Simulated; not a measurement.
# A trial form of Zr2H

The calculation used DFT PBE, scalar-relativistic, plane waves, PAW. Cutoff 420 eV, Gaussian smearing, Γ-centred meshes. Cell and atoms relax first on a coarse mesh, the cell is then made exact in the group found at 0.06 to 0.08 Å, and last on a converged mesh; the steps can't lower the symmetry of their start. No spin polarisation.

A trial structure of Zr2H was built thus: random cell by space group and Wyckoff sites (Fddd, No. 70). The dimensions are guesses.

Space group Fddd:1 (No. 70). a = 5.565 Å, b = 7.927 Å, c = 8.014 Å, α = 90.00°, β = 90.00°, γ = 90.00°
```
atom  site  symmetry       x       y       z
  Zr   16e       2.. 0.5147  0.2500  0.2500
   H    8a       222  0.7500  0.7500  0.2500
```

Formation energies are uncorrected and refer to the elements' standard structures at the same level (H₂ as a molecule).

Question: Describe the relaxed structure.

Answer: The symmetry goes from Fddd (No. 70) to I4_1/amd (No. 141). The end has the anti-anatase type. The volume per atom grows by 7.9 %, from 14.7 to 15.9 Å³. The shortest distance goes from 1.47 Å (Zr–H) to 2.21 Å (Zr–H). The end is written in a standard setting, so origin, axes and order of atoms can differ from the start's. Conventional cell: a = 4.649 Å, c = 8.823 Å. Zr has 3 H at 2.21–2.32 Å and 12 Zr at 3.20–3.29 Å; H is surrounded by 6 Zr at 2.21–2.32 Å.

Space group I4_1/amd:1 (No. 141). a = 4.649 Å, b = 4.649 Å, c = 8.823 Å, α = 90.00°, β = 90.00°, γ = 90.00°
| atom | site | symmetry | x | y | z |
| --- | --- | --- | --- | --- | --- |
| Zr | 8e | 2mm. | 0.5000 | 0.5000 | 0.2493 |
| H | 4a | -4m2 | 0.0000 | 0.0000 | 0.0000 |

Question: Give its energy and gap.

Answer: The formation energy is −0.19 eV/atom. The gap on the 10×10×10 mesh of the 6-atom cell is 0 eV (a metal).

The last run used Gaussian smearing of 0.10 eV. With hydrogen, zero-point motion can shift formation energies by some tens of meV/atom. A later test with randomly moved atoms ended 2 meV/atom lower, in Imma at a loose tolerance, which is no clear verdict on its stability. Another cell of the same search, in Pn-3m, lies 66 meV/atom lower, so this cell isn't the stable form at this level.

Time and hardware: 5 of the runs behind this (inputs of 6 atoms; 1 unconverged or failed) lasted 12 to 55 s of wall time each (median 19 s), on one thread of Intel Xeon 6975P-C (Granite Rapids). For example: PBE single point, 12 s; PBE cell relaxation (3 runs), 13 to 55 s each. Launch command: `dft run input.yaml --threads 1 --pin off --max-ram 2560MiB --backend cpu --events-out ev --progress --plain --runs-dir out`. Each time covers all that its run computed. The hosts were shared, and the program was a development build.
